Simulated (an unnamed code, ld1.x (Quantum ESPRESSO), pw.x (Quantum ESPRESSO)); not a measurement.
## From atom to crystal: PAW potential for osmium (Os)

ld1.x (Quantum ESPRESSO) 7.5 input, shortened:

```
&input
   title='Os', zed=76., rel=1, dft='PBE', iswitch=3,
   config='[Xe] 4f14 5d6 6s2 6p0'
 /
 &inputp
   pseudotype=3, lpaw=.true., tm=.true., lloc=-1, rcloc=1.85,
   nlcc=.true., new_core_ps=.true., rcore=1.45,
   which_augfun='PSQ', rmatch_augfun_nc=.true.
 /
6
5S  1  0   2.00   0.00  1.40  1.50  0.0
6S  2  0   2.00   0.00  1.40  1.50  0.0
5P  2  1   6.00   0.00  1.95  2.35  0.0
6P  3  1   0.00   0.00  1.95  2.35  0.0
5D  3  2   6.00   0.00  1.30  1.65  0.0
5D  3  2   0.00   4.85  1.30  1.65  0.0
 &test
   configts(1)='5s2 5p6 5d6 6s2 6p0'
 /
```

Atomic tests: configuration tests: 1 of 7 tests not solved or not reliable; lowest eigenvalue of the overlap operator: -0.47 (s channel); it is negative, so in a basis up to 400 Ry S is not positive definite; density cutoff estimated by the generator: 244 Ry.

Crystal test: bcc Os in pw.x 7.5, no spin, 15³ k-points, Fermi–Dirac smearing 0.01 Ry, cutoffs 75/600 Ry. The lattice is a test structure that the element need not adopt, and mesh and smearing are coarse.

pw.x input:

```
&control
  calculation='scf', prefix='x', pseudo_dir='./', outdir='./tmp', tstress=.true., disk_io='none'
/
&system
  ibrav=0, nat=1, ntyp=1, ecutwfc=75, ecutrho=600, nbnd=16,
  occupations='smearing', smearing='fd', degauss=0.01
/
&electrons
  conv_thr=1e-09, mixing_beta=0.4, electron_maxstep=70
/
ATOMIC_SPECIES
Os 1.0 Os.UPF
CELL_PARAMETERS angstrom
  -1.54647133 1.54647133 1.54647133
  1.54647133 -1.54647133 1.54647133
  1.54647133 1.54647133 -1.54647133
ATOMIC_POSITIONS crystal
Os 0.0000 0.0000 0.0000
K_POINTS automatic
15 15 15 0 0 0
```

```bash
pw.x < Os.scf.in > Os.scf.out
```

Task: How does the run end?

Result: Failed (cdiaghg: S matrix not positive definite). The atomic test gives a lowest overlap eigenvalue of -0.47 in the s channel. The ghost test of this file was not conclusive. Its overlap operator is not positive definite. Atomic configuration tests: 1 of 7 tests not solved or not reliable. The logarithmic derivative shows an extra or strongly shifted pseudo pole above the reference energy (s near 0.54 Ry). The log shows:

```
Message from routine setup:
     using ibrav=0 with symmetry is DISCOURAGED, use correct ibrav instead
     lattice parameter (alat)  =       5.0618  a.u.
     unit-cell volume          =      99.8349 (a.u.)^3
     number of electrons       =        16.00
     number of Kohn-Sham states=           16
     kinetic-energy cutoff     =      75.0000  Ry
     charge density cutoff     =     600.0000  Ry
     scf convergence threshold =      1.0E-09
     Exchange-correlation= SLA  PW   PBX  PBC
     number of k points=   120  Fermi-Dirac smearing, width (Ry)=  0.0100
     iteration #  1     ecut=    75.00 Ry     beta= 0.40
     Error in routine cdiaghg (49):
     S matrix not positive definite
```
